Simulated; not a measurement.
A set of 12 reactions (hydrolysis), with CCSD(T)/CBS values in kJ/mol:

```json
{"reaction": "`BBC=N` + H₂O → `BBO` + `C=N`", "ΔE": "-120.7"}
{"reaction": "`N[Si](N)([SiH3])[SiH3]` + H₂O → `N[Si](O)([SiH3])[SiH3]` + NH₃", "ΔE": "-41.2"}
{"reaction": "`OCCOCCO` + H₂O → `OCCO` + `OCCO`", "ΔE": "12.1"}
{"reaction": "`[NH2][V](=[O])([Cl])[Cl]` + H₂O → `[NH2][V](=[O])([OH])[Cl]` + HCl", "ΔE": "41.0"}
{"reaction": "`C[Si]S` + H₂O → `O[Si]S` + CH₄", "ΔE": "-123.7"}
{"reaction": "`C[Si](C)(C)Cl` + H₂O → `C[Si](C)(C)O` + HCl", "ΔE": "16.8"}
{"reaction": "`C=C=C(F)CN` + H₂O → `C=C=C(O)F` + CH₃NH₂", "ΔE": "46.3"}
{"reaction": "`N[Si]N([SiH3])[SiH3]` + H₂O → `N[Si]O` + `[SiH3]N[SiH3]`", "ΔE": "-26.2"}
{"reaction": "`[OH][GeH2][SiH](O)F` + H₂O → `[OH][GeH2][SiH](O)O` + H–F", "ΔE": "33.1"}
{"reaction": "`[NH]=[Nb]([NH2])([OH])[OH]` + H₂O → `[NH]=[Nb]([OH])([OH])[OH]` + NH₃", "ΔE": "-16.3"}
{"reaction": "`NB[SiH2][SeH]` + H₂O → `NB[SiH2]O` + H₂Se", "ΔE": "-8.3"}
{"reaction": "`N[Si](N)([SiH3])[SiH3]` + H₂O → `N[Si](N)(O)[SiH3]` + SiH₄", "ΔE": "-120.1"}
```

Calculated with an electronic-structure code (gas phase, PBE0-D4/def2-TZVP geometries, no zero-point term in ΔE). CCSD(T)/CBS is the MP2 limit (def2-TZVPP, def2-QZVPP) plus CCSD(T) − MP2 in def2-TZVPP, frozen cores. This one scheme is used for every species. Functionals use def2-TZVPP. def2 core potentials past Kr. For Ge, Nb, Se, V outer-core shells are correlated without core-valence functions, which leaves a few kJ/mol of doubt a bond. Scalar relativity is left out up to krypton. Each species was taken in one conformer, which may not be the lowest.

Q: Give the mean, mean absolute and largest difference (level minus CCSD(T)/CBS, kJ/mol) for: PBE-D4, r2SCAN-D4, PBE0-D4, ωB97M-V, PBE, MP2/def2-TZVPP, SCS-MP2/def2-TZVPP, CCSD(T)/def2-TZVPP, HF/def2-QZVPP, MP2/def2-QZVPP, SCS-MP2/def2-QZVPP, HF/CBS(def2), MP2/CBS(def2), CCSD/CBS(def2). (Estimate.)

A: the program gave:
| level | mean | mean absolute | largest |
| --- | --- | --- | --- |
| PBE-D4 | 0.3 | 6.8 | 20.8 |
| r2SCAN-D4 | -4.3 | 5.8 | -16.9 |
| PBE0-D4 | 0.2 | 4.8 | 13.9 |
| ωB97M-V | -6.1 | 6.1 | -10.5 |
| PBE | -2.9 | 7.6 | -20.5 |
| MP2/def2-TZVPP | -0.2 | 4.7 | 25.0 |
| SCS-MP2/def2-TZVPP | -4.1 | 6.7 | 15.8 |
| CCSD(T)/def2-TZVPP | -3.6 | 3.6 | -6.0 |
| HF/def2-QZVPP | -14.0 | 15.9 | -31.5 |
| MP2/def2-QZVPP | 2.0 | 4.3 | 27.2 |
| SCS-MP2/def2-QZVPP | -2.0 | 5.1 | 17.9 |
| HF/CBS(def2) | -13.9 | 15.9 | -31.6 |
| MP2/CBS(def2) | 3.4 | 4.8 | 28.4 |
| CCSD/CBS(def2) | -1.8 | 2.1 | -5.4 |

The largest T1 diagnostic in the set is 0.033, for `[NH2][V](=[O])([OH])[Cl]` (customary mark 0.02).

CCSD(T)/CBS is a level of theory with its own doubt, and the functionals carry their triple-zeta basis error, so these figures describe this set and don't rank the functionals.

Wall-clock times of runs on species here (2 to 17 atoms): PBE-D4/def2-TZVPP single point (33 runs), 0.2 to 12 s each on 2 to 4 threads, plus one NVIDIA H100 GPU for 4 of the runs; B97M-V/def2-TZVPP single point (25 runs), 0.45 to 19 s each on 2 to 4 threads; CCSD(T)/def2-TZVPP single point (33 runs), 0.25 s to 16 min each on 2 to 4 threads, plus one NVIDIA H100 GPU for 8 of the runs; PBE0-D4/def2-TZVP vibrational analysis (25 runs), 0.8 s to 4.7 min each on 2 to 4 threads, plus one NVIDIA H100 GPU for one of the runs. They ran on various AMD EPYC, Arm Neoverse and Intel Xeon processors (where recorded). Some hosts and some GPUs were shared, so the times are rough. The program was a development build.
